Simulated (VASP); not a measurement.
Runs of VASP 6.6.1 on Sn. The structure is hexagonal, space group P6_3/mmc (No. 194). Conventional cell: a = 5.146 Å, b = 5.146 Å, c = 5.983 Å, α = 90.00°, β = 90.00°, γ = 120.00°. Around Sn (site symmetry -6m2) lie 5 Sn at 2.97 to 2.99 Å. Sn (site symmetry -6m2) has 3 Sn at 2.97 Å as nearest neighbours. The cell was built by a generator and needn't be a form met in nature.

```csv
task,cell,k mesh,cutoff (eV),gap on the mesh (eV),pressure (GPa),relaxed volume (Å³/atom),largest force (eV/Å)
single point,"P6_3/mmc, 34.3 Å³/atom",6 × 6 × 4,520,none,-0.2,-,-
relaxation of cell and atoms,relaxed,4 × 4 × 4,600,none,-0.2,(b),0.04
single point,"P2_13, 28.1 Å³/atom",4 × 4 × 4,520,none,-0.1,-,(a)
single point,"P2_13, 41.19 Å³/atom",4 × 4 × 4,520,none,-7.5,-,0.26
relaxation of cell and atoms,relaxed,6 × 6 × 4,600,none,0.0,34.14,-
single point,"P6_3/mmc, 38.21 Å³/atom",6 × 6 × 2,520,none,33.1,-,-
```

Alike in all rows: level PBE; potentials or basis VASP PAW PBE potentials, release 64 (Sn_d); no spin polarisation; smearing gaussian 0.1 eV.

Question: Fill in the values left out.

Answer: (a) 0.01; (b) 28.19.

Caveats: the volume moved by over 15 % at a fixed basis, so the end points are rough (some runs); the pressure on the cell as given is tens of GPa (some runs).

A k mesh can miss the band edges, and the runs leave out spin-orbit coupling on Sn.

A gap of «none» marks a metal or a gap under the smearing width.

Wall times with 4 atoms in the input: PBE single point (4 runs), 31 to 76 s each; PBE cell relaxation (2 runs), 3.4 to 11 min each. They ran on one MPI rank of AMD EPYC 7R13 (Zen 3) or Intel Xeon 6975P-C (Granite Rapids). Launch command: `mpirun -np 1 vasp_std > vasp.out`. This isn't a like-for-like benchmark. The hosts were shared with other jobs.
